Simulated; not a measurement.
input.yaml

```yaml
crystal:
  lattice:
    - [-1.4991761207, 1.4991761207, 1.4991761207]
    - [1.4991761207, -1.4991761207, 1.4991761207]
    - [1.4991761207, 1.4991761207, -1.4991761207]
  atoms:
    - { symbol: V, position: [0.0, 0.0, 0.0] }
hamiltonian:
  xc: pbe
  pseudopotentials:
    kind: paw
    paw:
      V: "pseudopotentials/V.paw"
basis:
  ecutwfc: 420
  fft_grid_basis: typed
kpoints:
  mp_grid: { grid: [5, 5, 5], shift: [0, 0, 0] }
magnetization:
  spin_polarized: false
scf:
  occupations: { method: fermi_dirac, width: 0.1 }
  lower_state_search: "off"
output:
  stress: true
  write_density: true
  write_potential: true
  elf: true
  volumetric_format: npy
```

Terminal output

```
Engine: dft, x86_64-unknown-linux-gnu
Pseudopotentials: kind: paw
Pseudopotential: V, paw, valence charge 13, recommended cutoff 420 eV (normal) 
Functional definition: PBE
  parameter kappa = 0.804
  parameter beta = 0.06672455060314922
  exchange = pbe_x(kappa = kappa, mu = beta*pi^2/3)
  correlation = pbe_c(beta = beta)
Crystal: 1 atoms, lattice volume = 13.478 Å³
Basis set: ecut = 420 eV, 249 PW (Γ)
Bands: 11, of which v1, the nominal top of the filled ones, is band 7 counted from 1 (6 counted from 0)
Symmetry: 48 space group operations
Space group: Im-3m (ITA 229), of the structure as read, at distance tolerance 2.4e-5 Å
k-points: 10 of 125
Non-local potential: V, projectors of the file, l = 0: 3, l = 1: 2, l = 2: 3, l = 3: 1
PAW form: soft (Blöchl's): semilocal exchange-correlation on the pseudo side does not see the compensation charge
PAW one-centre angular grid: V, 590 points (default); XC on 64 Gauss nodes
Initial density: superposition of atomic densities (neutral atoms: chi_scale 0, normalization atom), corrected by the library's trained network
Initial wavefunctions: pseudopotential atomic-orbital guess
Functional: x = pbe(κ = 0.804, μ = 0.2195149727645171), c = pbe(β = 0.06672455060314922)
SCF iter   1: F=—  HF=-2912.404520 eV  |F-HF|=—  |Δ(HF+E_count)|=         —  Δρ=3.31e-3  dr2=4.61e-4  ethr=1.77e-3  ⟨swp⟩=4.0  Hψ=559  notcnv=0
SCF iter   2: F=—  HF=-2912.404445 eV  |F-HF|=—  |Δ(HF+E_count)|=   7.49e-5  Δρ=1.65e-3  dr2=1.17e-4  ethr=3.55e-6  ⟨swp⟩=1.0  Hψ=190  notcnv=0
SCF iter   3: F=—  HF=-2912.404486 eV  |F-HF|=—  |Δ(HF+E_count)|=   4.15e-5  Δρ=3.41e-4  dr2=1.32e-5  ethr=8.98e-7  ⟨swp⟩=1.2  Hψ=114  notcnv=0
SCF iter   4: F=—  HF=-2912.404478 eV  |F-HF|=—  |Δ(HF+E_count)|=   8.50e-6  Δρ=4.30e-5  dr2=7.78e-8  ethr=1.01e-7  ⟨swp⟩=2.8  Hψ=177  notcnv=0
iter 5 did not close the SCF: its close was put off for the readings that it lacked (scf_convergence_deferred on its scf_iter line)
SCF iter   5: F=-2912.404478 eV  HF=-2912.404478 eV  |F-HF|=1.58e-8  |Δ(HF+E_count)|=   6.96e-8  Δρ=1.57e-5  dr2=2.45e-8  ethr=5.99e-10  ⟨swp⟩=2.0  Hψ=178  notcnv=0
SCF iter   6: F=-2912.404478 eV  HF=-2912.404478 eV  |F-HF|=4.96e-10  |Δ(HF+E_count)|=   5.10e-9  Δρ=3.05e-6  dr2=7.59e-10  ethr=1.88e-10  ⟨swp⟩=4.2  Hψ=467  notcnv=0
SCF 1 converged in 6 iterations: F = -2912.404478 eV  dr2 = 7.59e-10
SCF converged after 6 iterations
Free energy (F): -2912.404478 eV
Harris-Foulkes:  -2912.404478 eV  (|F-HF|=4.96e-10)
Internal energy: -2912.334861 eV  (E = F + TS)
E sigma→0 (E₀):  -2912.369670 eV
Entropy (-TS):   -0.069617 eV (-69.617 meV/atom)
Fermi energy:    16.628970 eV
--- Per-component energies (eV) ---
  E_band       = -144.487237
  E_kinetic    = 336.484852
  E_local      = -894.044234  (includes V_loc(G=0)·N_el)
  E_nonlocal   = -45.656780
  E_hartree    = 410.931865
  E_xc         = -130.522683
  E_vxc        = -165.476319  (∫ρ·V_xc dr)
  E_paw        = -1112.680226  (= ΣΔE_a)
  E_vpaw       = -197.657647  (= ΣTr[D̂ρ^β])
  E_aug_tail   = 0.000255  (compensation charges beyond the density's cutoff)
  E_ewald      = -1476.847910
  E_smearing   = -0.069617  (= −TS)
  E_closure    = 0.000000  (closes the sum)
  Σ components = -2912.404478   (vs F -2912.404478, Δ=0.00e0)
--- Stress (GPa, compression-positive) ---
        1.529120       0.000000       0.000000
        0.000000       1.529120       0.000000
        0.000000      -0.000000       1.529120
  P = ⅓ Tr σ = 1.5291 GPa (15.291 kbar)
--- Band table (eV; the first three rows and the last of 10) ---
  k-point 0: bands = ["-47.1751", "-20.4738", "-20.4738", "-20.4738", "9.9268", "16.9322", "16.9322", "16.9322", "18.9468", "18.9468", "37.0511"]
  k-point 1: bands = ["-47.1076", "-20.7944", "-20.5725", "-20.4761", "11.4019", "16.3504", "16.6445", "18.0165", "18.5884", "19.0127", "34.0946"]
  k-point 2: bands = ["-46.9967", "-21.2924", "-20.7289", "-20.4800", "13.2903", "15.5214", "17.3179", "18.9147", "19.2492", "20.1868", "28.0615"]
  k-point 9: bands = ["-46.8682", "-21.0889", "-21.0273", "-21.0273", "13.9235", "13.9567", "19.2537", "19.2537", "19.8940", "24.1448", "28.5034"]
```

Launched by

```sh
dft run input.yaml --threads 1 --pin off --max-ram 3584MiB --backend cpu --events-out ev --progress --plain --runs-dir out
```

On 1 thread of Intel(R) Xeon(R) Platinum 8259CL CPU @ 2.50GHz (Skylake/Cascade Lake) (shared host) this took about 0.73 s of wall time and 0.73 s of CPU time.
